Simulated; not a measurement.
Theory: DFT PBE, scalar-relativistic, plane waves, PAW. All cells share a 420 eV cutoff and Γ-centred k meshes spaced at most about 0.3 Å⁻¹ (2π included). No spin polarisation.

Each guess is relaxed in cell and atoms at zero pressure, on a coarse mesh first where it starts far from rest and then on a converged one. The steps can't lower the symmetry of the start, but it can rise. Energies are static (0 K, no zero-point motion).

Two unrelaxed guesses for AlB3P4:

Guess 1.

Space group P-4m2 (No. 115). a = 3.477 Å, b = 3.477 Å, c = 9.835 Å, α = 90.00°, β = 90.00°, γ = 90.00°
| atom | site | symmetry | x | y | z |
| --- | --- | --- | --- | --- | --- |
| Al | 1b | -4m2 | 0.5000 | 0.5000 | 0.0000 |
| B | 2e | 2mm. | 0.0000 | 0.0000 | 0.7500 |
| B | 1c | -4m2 | 0.5000 | 0.5000 | 0.5000 |
| P | 2g | 2mm. | 0.5000 | 0.0000 | 0.1250 |
| P | 2g | 2mm. | 0.0000 | 0.5000 | 0.3750 |

Guess 2.

Space group P-4m2 (No. 115). a = 3.477 Å, b = 3.477 Å, c = 9.835 Å, α = 90.00°, β = 90.00°, γ = 90.00°
```tsv
atom	site	symmetry	x	y	z
Al	1a	-4m2	0.0000	0.0000	0.0000
B	2f	2mm.	0.5000	0.5000	0.7500
B	1d	-4m2	0.0000	0.0000	0.5000
P	2g	2mm.	0.5000	0.0000	0.6250
P	2g	2mm.	0.5000	0.0000	0.1250
```

Question: Where do they end, and which end is lower?

Answer: Both fall into one structure. Guess 1: P-4m2 at 14.9 Å³/atom → P-4m2 at 13.8 Å³/atom; Guess 2: P-4m2 at 14.9 Å³/atom → P-4m2 at 13.8 Å³/atom. Conventional cell: a = 3.345 Å, c = 9.837 Å. Al has 4 P at 2.30 Å; around B on a site of symmetry 2mm lie 4 P at 2.00–2.01 Å; B on a site of symmetry -4m2 has 4 P at 2.01 Å; around P on its first site lie 2 B at 2.00 Å and 2 Al at 2.30 Å; 1 more site not described.

```xyz
8
Lattice="3.3453 0.0000 0.0000 0.0000 3.3453 0.0000 0.0000 0.0000 9.8375" Properties=species:S:1:pos:R:3 pbc="T T T"
Al    1.6727    1.6727    0.0000
B     0.0000    0.0000    7.1551
B     0.0000    0.0000    2.6824
B     1.6727    1.6727    4.9187
P     1.6727    0.0000    1.5816
P     0.0000    1.6727    3.8009
P     1.6727    0.0000    6.0366
P     0.0000    1.6727    8.2559
```

Ends held by symmetry can be saddle points.
